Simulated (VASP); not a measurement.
Write the native input for VASP 6.6.1 that does the following.

* Task: relaxation of the atoms
* Functional: PBE
* Dispersion: D3(BJ)
* Potentials or basis: VASP PAW PBE potentials, release 64 (Si, H)
* Cutoff: 400 eV
* k mesh: 1 × 1 × 1
* Occupations: gaussian, width 0.05 eV
* Spin: no spin polarisation
* Atoms held fixed (from 0): [40, 41, 42, 43, 44, 45, 46, 47, 49, 50, 51, 52, 53, 54, 55, 56, 57, 58, 59, 60, 61, 62, 63, 64]
* Further INCAR settings: LREAL = Auto; ALGO = Fast; EDIFF = 1e-07; ISYM = 0; IBRION = 2; EDIFFG = -0.03; NSW = 120

The structure of Si49H20 lies in POSCAR:

```
Si49H20
1.0
    7.6805938572      7.6805938572      0.0000000000
   -7.6805938572      7.6805938572      0.0000000000
    0.0000000000      0.0000000000     23.4276500000
Si H
49 20
Selective dynamics
Direct
    0.7005149941      0.2994850059      0.4169282877  T T T
    0.7994850059      0.7005149941      0.4169282877  T T T
    0.0494850059      0.9505149941      0.4310142076  T T T
    0.2994850059      0.2005149941      0.4169282877  T T T
    0.9505149941      0.5494850059      0.4451001274  T T T
    0.2005149941      0.7994850059      0.4310142076  T T T
    0.4505149941      0.0494850059      0.4451001274  T T T
    0.5494850059      0.4505149941      0.4451001274  T T T
    0.8750000000      0.3750000000      0.3773276449  T T T
    0.8750000000      0.8750000000      0.3773276449  T T T
    0.1250000000      0.1250000000      0.3773276449  T T T
    0.3750000000      0.3750000000      0.3773276449  T T T
    0.1250000000      0.6250000000      0.3773276449  T T T
    0.3750000000      0.8750000000      0.3773276449  T T T
    0.6250000000      0.1250000000      0.3773276449  T T T
    0.6250000000      0.6250000000      0.3773276449  T T T
    0.0000000000      0.2500000000      0.3193726217  T T T
    0.0000000000      0.7500000000      0.3193726217  T T T
    0.2500000000      0.0000000000      0.3193726217  T T T
    0.5000000000      0.2500000000      0.3193726217  T T T
    0.2500000000      0.5000000000      0.3193726217  T T T
    0.5000000000      0.7500000000      0.3193726217  T T T
    0.7500000000      0.0000000000      0.3193726217  T T T
    0.7500000000      0.5000000000      0.3193726217  T T T
    0.8750000000      0.1250000000      0.2614175984  T T T
    0.8750000000      0.6250000000      0.2614175984  T T T
    0.1250000000      0.8750000000      0.2614175984  T T T
    0.3750000000      0.1250000000      0.2614175984  T T T
    0.1250000000      0.3750000000      0.2614175984  T T T
    0.3750000000      0.6250000000      0.2614175984  T T T
    0.6250000000      0.8750000000      0.2614175984  T T T
    0.6250000000      0.3750000000      0.2614175984  T T T
    0.7500000000      0.2500000000      0.2034625752  T T T
    0.7500000000      0.7500000000      0.2034625752  T T T
    0.0000000000      0.0000000000      0.2034625752  T T T
    0.2500000000      0.2500000000      0.2034625752  T T T
    0.0000000000      0.5000000000      0.2034625752  T T T
    0.2500000000      0.7500000000      0.2034625752  T T T
    0.5000000000      0.0000000000      0.2034625752  T T T
    0.5000000000      0.5000000000      0.2034625752  T T T
    0.8750000000      0.3750000000      0.1455075520  F F F
    0.8750000000      0.8750000000      0.1455075520  F F F
    0.1250000000      0.1250000000      0.1455075520  F F F
    0.3750000000      0.3750000000      0.1455075520  F F F
    0.1250000000      0.6250000000      0.1455075520  F F F
    0.3750000000      0.8750000000      0.1455075520  F F F
    0.6250000000      0.1250000000      0.1455075520  F F F
    0.6250000000      0.6250000000      0.1455075520  F F F
    0.2509434474      0.7490565526      0.5198180027  T T T
    0.9516281893      0.2983718107      0.1067115140  F F F
    0.7983718107      0.4516281893      0.1067115140  F F F
    0.9516281893      0.7983718107      0.1067115140  F F F
    0.7983718107      0.9516281893      0.1067115140  F F F
    0.2016281893      0.0483718107      0.1067115140  F F F
    0.0483718107      0.2016281893      0.1067115140  F F F
    0.4516281893      0.2983718107      0.1067115140  F F F
    0.2983718107      0.4516281893      0.1067115140  F F F
    0.2016281893      0.5483718107      0.1067115140  F F F
    0.0483718107      0.7016281893      0.1067115140  F F F
    0.4516281893      0.7983718107      0.1067115140  F F F
    0.2983718107      0.9516281893      0.1067115140  F F F
    0.7016281893      0.0483718107      0.1067115140  F F F
    0.5483718107      0.2016281893      0.1067115140  F F F
    0.7016281893      0.5483718107      0.1067115140  F F F
    0.5483718107      0.7016281893      0.1067115140  F F F
    0.3791136383      0.7826398652      0.5304470292  T T T
    0.1712921504      0.8147996604      0.5597410100  T T T
    0.2356018726      0.6165526874      0.5276910777  T T T
    0.0172289682      0.9827710318      0.4878166351  T T T
```

The cell was built by a generator and needn't be a form met in nature.

One way to write it, as run:

INCAR

```
PREC = Accurate
ENCUT = 400
EDIFF = 1E-7
ISMEAR = 0
SIGMA = 0.05
LREAL = Auto
LASPH = True
NELM = 60
ALGO = Fast
ISIF = 2
LWAVE = False
LCHARG = False
GGA = PE
IVDW = 12
IBRION = 2
NSW = 120
EDIFFG = -0.03
ISYM = 0
NCORE = 4
```

KPOINTS

```
regular mesh
0
Gamma
  1 1 1
```

Potentials or basis: VASP PAW PBE potentials, release 64 (Si, H).

Launch:

```sh
$ cat potpaw_PBE.64/Si/POTCAR potpaw_PBE.64/H/POTCAR > POTCAR
$ mpirun -np 8 vasp_gam > vasp.out
```

It gave:

The energy gained by relaxing is 30.8 meV/atom and the ionic steps are 26. The band gap on the k mesh is 0.50 eV, direct. The dispersion energy per atom is -0.186 eV.

It took 21 min on 8 MPI ranks on Intel(R) Xeon(R) 6975P-C (Granite Rapids), with other jobs on the host, peak memory 0.39 GiB a rank.
